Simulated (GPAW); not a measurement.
GaF:

```
Ga F
1.0
     0.00000    2.57696    2.57696
     2.57696    0.00000    2.57696
     2.57696    2.57696    0.00000
Ga F
1 1
Direct
  0.25000 0.25000 0.25000
  0.00000 0.00000 0.00000
```

The cell was built by a generator and needn't be a form met in nature.

```yaml
Program: GPAW 26.7.0
Task: relaxation of cell and atoms
Functional: revPBE
Potentials_or_basis: the program's PAW data sets (release 1.2.1) made for this functional
Cutoff: 800 eV
Basis: pw
k_mesh: 9 × 9 × 9
Occupations: fermi-dirac, width 0.05 eV
Spin: no spin polarisation
```

At the start: pressure 14.9 GPa; volume 17.11 Å³/atom.

Question: Where does the relaxation end?

Answer: Over 5 steps the energy falls by 252.5 meV/atom and the volume is 23.35 Å³/atom (+36.5 %); space group F-43m (No. 216, to 0.05 Å).

Step by step:
| step | energy change (eV) | largest force (eV/Å) | pressure (GPa) | volume (Å³) |
| --- | --- | --- | --- | --- |
| 1 | 0.0000 | 0.0000 | 14.88 | 34.23 |
| 2 | -0.1074 | 0.0000 | 12.36 | 35.41 |
| 3 | -0.4725 | 0.0000 | 2.02 | 43.58 |
| 4 | -0.5005 | 0.0000 | 0.47 | 45.92 |
| 5 | -0.5051 | 0.0000 | 0.03 | 46.71 |

Final structure:
```yaml
crystal:
  lattice:
    - [0.00000, 2.85834, 2.85834]
    - [2.85834, 0.00000, 2.85834]
    - [2.85834, 2.85834, 0.00000]
  atoms:
    - { symbol: Ga, position: [0.25000, 0.25000, 0.25000] }
    - { symbol: F, position: [0.00000, 0.00000, 0.00000] }
```

Caveat: the data sets keep Ga 3d, Li 1s and Be 1s frozen, and some such compounds lay over 1.5 % in volume off other programs; the real-space grid changes only in steps as the cell moves; the volume moved by over 15 % at a fixed basis, so the end points are rough.

Cost: the revPBE cell relaxation behind this (2 atoms in its input) took 79 s on one thread of Arm Neoverse V2. The host was shared, so the time is rough.
